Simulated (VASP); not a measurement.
A VASP 6.6.1 single-point calculation on MgTe

INCAR

```
ISIF = 2
ISYM = -1
SIGMA = 0.02
NSW = 0
PREC = Accurate
ISMEAR = -1
EDIFF = 1E-7
NELM = 73
NBANDS = 11
LCHARG = .FALSE.
IBRION = -1
GGA = PE
LREAL = .FALSE.
LWAVE = .FALSE.
ENCUT = 520
LASPH = .TRUE.
```

KPOINTS

```
KPOINTS created by Atomic Simulation Environment
0
Gamma
4 4 4
0 0 0
```

POSCAR

```
Mg Te
 1.0000000000000000
    -0.0297540428000000    2.9456502359000001    2.9456502359000001
     2.9456502359000001   -0.0297540428000000    2.9456502359000001
     2.9456502359000001    2.9456502359000001   -0.0297540428000000
 Mg  Te
   1   1
Cartesian
  0.0000000000000000  0.0000000000000000  0.0000000000000000
  2.9307732145000003  2.9307732145000003  2.9307732145000003
```

The recommended PBE PAW datasets give the neutral cell 8 valence electrons.

Command

```
mpirun -np 1 vasp_std
```

Task: How does this run end, and what does it give?

Result: It converged. Results: gap between bands v and c on the k mesh 0.30 eV; least direct gap on the k mesh 2.15 eV; pressure 1.8 GPa. Band v is the last that the valence electrons fill when counted band by band, and c is the next.

OSZICAR

```
N       E                     dE             d eps       ncg     rms          rms(c)
DAV:   1     0.207513705721E+02    0.20751E+02   -0.30615E+03  1416   0.559E+02
DAV:   2    -0.512298699405E+01   -0.25874E+02   -0.24343E+02  1800   0.821E+01
DAV:   3    -0.638090361498E+01   -0.12579E+01   -0.12558E+01  1753   0.195E+01
DAV:   4    -0.639369928675E+01   -0.12796E-01   -0.12795E-01  1615   0.241E+00
DAV:   5    -0.639392535512E+01   -0.22607E-03   -0.22607E-03  1729   0.303E-01    0.320E+00
DAV:   6    -0.621025813571E+01    0.18367E+00   -0.25662E-01  1573   0.182E+00    0.212E+00
DAV:   7    -0.616771123400E+01    0.42547E-01   -0.20484E-01  1522   0.170E+00    0.906E-01
DAV:   8    -0.616740184515E+01    0.30939E-03   -0.92152E-03  1615   0.485E-01    0.193E-01
DAV:   9    -0.616743185229E+01   -0.30007E-04   -0.27190E-04  1674   0.993E-02    0.862E-02
DAV:  10    -0.616743907832E+01   -0.72260E-05   -0.24461E-05  1570   0.270E-02    0.210E-02
DAV:  11    -0.616743971900E+01   -0.64068E-06   -0.46364E-06  1632   0.104E-02    0.140E-02
DAV:  12    -0.616743906715E+01    0.65185E-06   -0.16329E-07  1594   0.246E-03    0.495E-03
DAV:  13    -0.616743901156E+01    0.55594E-07   -0.35821E-07  1477   0.215E-03
   1 F= -.61674390E+01 E0= -.61674341E+01  d E =-.972742E-05
```

These settings aren't sound, so the numbers aren't properties of the crystal.

On sound settings PBE gives a gap of 0.34 eV on its mesh and a pressure of 1.3 GPa for the intended cell.

Run time: the VASP run behind this (2 atoms in its input) took 28 s of wall time on one MPI rank of Intel Xeon Platinum 8488C. The host was shared with other jobs, which can slow a run.
